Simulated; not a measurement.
# NbInF$_{6}$: reading a single point

```yaml
crystal:
  lattice:
    - [5.62468, 0.00000, 0.00000]
    - [-2.81234, 4.87112, 0.00000]
    - [-2.81234, 1.62371, 4.86772]
  atoms:
    - { symbol: F, position: [0.34540, 0.25430, 0.25980] }
    - { symbol: F, position: [0.74570, 0.83130, 0.25980] }
    - { symbol: F, position: [0.16870, 0.65460, 0.25980] }
    - { symbol: F, position: [0.65460, 0.74570, 0.74020] }
    - { symbol: F, position: [0.25430, 0.16870, 0.74020] }
    - { symbol: F, position: [0.83130, 0.34540, 0.74020] }
    - { symbol: In, position: [0.00000, 0.00000, 0.00000] }
    - { symbol: Nb, position: [0.50000, 0.50000, 0.50000] }
```

Single point with PBE, no spin polarisation. Cutoff 420 eV, PAW datasets, 6×6×6 Γ-centred k mesh, gaussian filling (width 0.0181 eV).

**Question.** Is there a gap?

**Answer.** It is a metal on this mesh, though the bands barely overlap, with about 11 states/eV a cell as the mean within 0.25 eV of the Fermi level, mostly Nb d (73 %) and F p (15 %).

**Question.** Which element gives electrons and which takes them?

**Answer.** Bader charges in e: Nb +2.50, In +1.83, F -0.72. In the mean Nb gives up most and F takes most.

**Question.** What is the formation energy?

**Answer.** -2.50 eV an atom against the elements' usual phases (free molecules for gases, crystals otherwise, with no correction for O₂ or N₂), so it is bound against them; other compounds may still compete. Relaxing would lower it.

**Question.** Is the cell too large or too small?

**Answer.** The pressure is 4.5 GPa (compression positive), so with the atoms held at these fractions the cell would first expand; the forces are large, so a full relaxation may end otherwise.

Origin: a known structure type with other elements, at an estimated volume, so it need not be a known compound. Caveats: many states at the Fermi level without spin polarisation, so a magnetic state may lie lower; the Fermi level lies in a narrow band between gaps, which spin or distortion may split; correlation that this level lacks may open a gap in such a compound.

Time and hardware: the run behind this (8 atoms in its input) took 69 s of wall time on one thread (processor not recorded). The program was a development build.
